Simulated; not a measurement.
Level of theory: DFT PBE, scalar-relativistic, plane waves, PAW. All cells share a 420 eV cutoff and Γ-centred k meshes spaced at most about 0.3 Å⁻¹ (about 0.25 or finer for metals, 2π included). No spin polarisation.

These are static total energies at zero pressure.

Two forms of BSe were relaxed alike.

1.

Space group P4/nmm:1 (No. 129). a = 3.882 Å, b = 3.882 Å, c = 5.812 Å, α = 90.00°, β = 90.00°, γ = 90.00°
```
atom  site  symmetry       x       y       z
   B    2a      -4m2  0.5000  0.5000  0.0000
  Se    2c       4mm  0.5000  0.0000  0.1709
```

2.

Space group F-43m (No. 216). a = 4.982 Å, b = 4.982 Å, c = 4.982 Å, α = 90.00°, β = 90.00°, γ = 90.00°
```csv
atom,site,symmetry,x,y,z
B,4c,-43m,0.2500,0.2500,0.2500
Se,4a,-43m,0.0000,0.0000,0.0000
```

Task: Which is lower in energy, and by how much?

Result: Cell 1 is lower, by 223 meV/atom. Cell 1 has the anti-litharge type, space group P4/nmm (No. 129), 21.9 Å³/atom and no gap on its mesh; cell 2 has the zinc blende type, space group F-43m (No. 216), 15.5 Å³/atom and no gap. Even the lower one lies +0.70 eV/atom against the reference forms of the elements (uncorrected), so neither is stable at this level. In cell 1, around B lie 4 Se at 2.18 Å and 4 B at 2.75 Å; around Se lie 4 B at 2.18 Å. In cell 2, B is surrounded by 4 Se at 2.16 Å; Se has 4 B at 2.16 Å. Both come from invented guesses. The lowest form computed isn't among them: it has space group P6_3mc (No. 186), 16.8 Å³/atom and lies 6 meV/atom below the best shown.

Weakly bound directions are ill-defined at this level, which has no dispersion term (P4/nmm), and this can change margins and order among such cells. In F-43m an odd number of electrons in the primitive cell allows no gap without spin; a larger cell or a magnetic state could open one. Cells relaxed within their symmetry can be saddle points. Some types were kept out of the candidates beforehand, so the set may lack a known form.
